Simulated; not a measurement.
## LaP: dispersion energy against volume per atom

All results are calculated. Plane-wave density functional theory, PAW datasets, Gaussian smearing 0.05 eV: one cell with all forces under 0.002 eV/angstrom; stress (xx yy zz yz xz xy) and pressure positive in compression; spin moments; energy counted from the lowest of this functional's runs near zero pressure.

Cell of the first row (space group Fm-3m, No. 225):
```
CELL_PARAMETERS angstrom
0.00000 2.98390 2.98390
2.98390 0.00000 2.98390
2.98390 2.98390 0.00000
ATOMIC_POSITIONS crystal
La 0.50000 0.50000 0.50000
P 0.00000 0.00000 0.00000
```

Settings of every row: functional r2SCAN; exact exchange fraction 0; fraction rule fixed; exchange screening 0 Å⁻¹; dispersion D3(BJ)-ATM; spin treatment none; moment partition spheres; spin axis none; wave cutoff 500 eV; k mesh 8x8x8; SCF start atoms; lower state search light; symmetry use detected.

Atom first moment, atom hubbard u: 0 on all atoms.

Limits: no spin-orbit coupling, which matters for these elements.

```csv
row,volume per atom (Å³),dispersion energy (meV per atom),pressure (GPa),energy above zero pressure cell (meV per atom)
1,26.568,-171.8,3.42,11.47
2,27.121,-168.6,1.63,2.8
3,27.339,-167.3,0.97,1.03
4,27.516,-166.4,0.45,0.23
5,27.675,?,?,?
6,28.228,-162.5,-1.49,2.59
7,28.782,-159.6,-2.84,10.08
```

Question: what dispersion energy should row 5 give?

Worked fit of dispersion energy. Take u = (V_r/V)^(2/3) − 1 with V_r = 27.427 Å³ an atom, which is twice the finite (Eulerian) strain; such expansions in the strain, on which the Birch-Murnaghan equation of state is built, carry the rest volume and the bulk modulus. The shown rows have u = 0.02144, 0.00751, 0.00214, -0.00216, -0.01901, -0.03164. Least squares give dispersion energy = −166.86 − 229.9 × u − 17 × u² meV per atom. The rows lie off it by 0.0, 0.0, 0.1, 0.0, 0.0, 0.0. The withheld row has u = -0.00598, so the fit gives −166.86 − 229.9 × (-0.00598) − 17 × (-0.00598)² = -165.5 meV per atom.

The calculation gave -165.5 meV per atom. The fit meets it to the printed digit.

The other values of row 5: pressure 0 GPa; energy above zero pressure cell 0 meV per atom.

Run times: 7 timed runs behind this (inputs of 2 atoms) took 1.3 to 1.5 s of wall time each (median 1.3 s), on 4 threads of Arm Neoverse V1. Launch command: `dft run input.yaml --threads 4 --pin off --max-ram 6144MiB --backend cpu --events-out ev --progress --plain --runs-dir out`. The hosts were shared, so the times are rough. The program was a development build.
